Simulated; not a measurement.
TiGe2 under strain: ⁷³Ge nuclear quadrupole resonance

Cell: a COD entry, relaxed with PBE at fixed cell and then changed (z compressed by 2 %, ions relaxed).

```
Ti Ge
1.0
     0.00000    4.29700    4.34336
     2.51500    0.00000    4.34336
     2.51500    4.29700    0.00000
Ti Ge
2 4
Direct
  0.00000 0.00000 0.00000
  0.25000 0.25000 0.25000
  0.66999 0.66999 0.33001
  0.33001 0.33001 0.66999
  0.58001 0.58001 0.91999
  0.91999 0.91999 0.58001
```

Atoms are numbered from 1 in the order listed; like atoms form one site, named after its first atom.

Level of theory: DFT, PBE, plane waves and PAW, scalar-relativistic, 420 eV cutoff, Γ-centred 12×12×12 k-points, Fermi–Dirac smearing 0.05 eV.

⁷³Ge: I = 9/2, Q = -196.0 mb (year-2017 value). Static lattice, zero field.

(1) The simulated lines lie at 3.89, 4.10, 6.47, 7.99, 8.76 MHz. What are |C_Q|, η and |V_zz| at Ge?

## Answers

(1) For I = 9/2 and η = 0 the lines are |C_Q|/24 times 1, 2, 3 and 4; η shifts the lowest up most. At large η the states mix, and weaker lines appear at sums of the main ones; lines under 5 % of the strongest are left out. Here |C_Q| = 53.1 MHz, η = 0.35 and |V_zz| = 11.20 × 10²¹ V/m². The calculation gives V_zz negative; the lines don't show the sign. The site has 5 Ti at 2.58–2.92 Å, 9 Ge at 2.61–3.30 Å.

With no gap above 0.1 eV, as in a metal, the gradients converge slowly in k; expect changes of a tenth or more on a denser mesh.

The relaxation (2 steps) took 99 s of wall time (98 s of CPU time) and 1.4 GiB at its peak, on 1 thread of Intel Xeon Platinum 8488C (Sapphire Rapids) (x86_64; 16 cores open to the job, memory cap 3.0 GiB, no GPU), a shared host with a load of 0.4 a core.
